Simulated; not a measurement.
BaO built on the h-MgO prototype, relaxed with r2SCAN, was run in a PAW code under altered settings. All numbers are computed, without spin polarisation but where a row says otherwise.

```xyz
4
Lattice="4.5370 0.0000 0.0000 -2.2685 3.9292 0.0000 0.0000 0.0000 5.5793" Properties=species:S:1:pos:R:3 pbc="T T T"
Ba    0.0000    2.6194    1.3948
Ba    2.2685    1.3097    4.1845
O     2.2685    1.3097    1.3948
O     0.0000    2.6194    4.1845
```

The base run's other keys:
```yaml
kpoints:
  mp_grid: { grid: [6, 6, 2] }
hamiltonian:
  xc: hse06
scf:
  occupations: { method: fixed }
  n_extra_bands: 5
```

It takes 14 iterations with 1897 plane waves at 420 eV and 14 k points, and leaves a mean stress of -0.22 GPa. The gap over this mesh is 3.461 eV. It ran on 4 threads of Arm Neoverse N1, on a shared host.

Outcomes, with energy and stress as changes against the base:

| setting | outcome | ΔF (meV/atom) | Δ mean stress (GPa) | gap on the mesh (eV) | iterations | wall time |
| --- | --- | --- | --- | --- | --- | --- |
| PBE hybrid, exx coeff 0.4, omega 0.2078 1/Å | converged | – | -0.7 | 4.222 | 15 | 32 s |
| scf.occupations: fermi_dirac 0.2 | converged | 0.0 | 0.0 | 3.461 | 15 | 32 s |

A dash marks a value that wasn't obtained or can't be compared. Stress is positive in compression. The base took 31 s. The base's mesh is coarse for a hybrid, so its own values aren't converged.

- PBE hybrid, exx coeff 0.4, omega 0.2078 1/Å. That is 40 % exact exchange, screened with ω = 0.2078 1/Å, against HSE06's 25 % screened at 0.208 1/Å. The mean stress moves by -0.7 GPa and the gap on the mesh by +0.761 eV (to 4.222). Totals of different functionals aren't comparable. The program warns that on this mesh the truncation of the exchange isn't bounded, so part of the change can be an error of the mesh.

Within 1 meV an atom, 0.1 GPa and 0.005 eV of the base stay: scf.occupations: fermi_dirac 0.2.

The runs are scalar-relativistic, without spin-orbit coupling.

The program warns that its thresholds are loose for a hybrid's stress.

The meshes of the hybrids are coarse, so their gaps aren't converged to the digits shown.
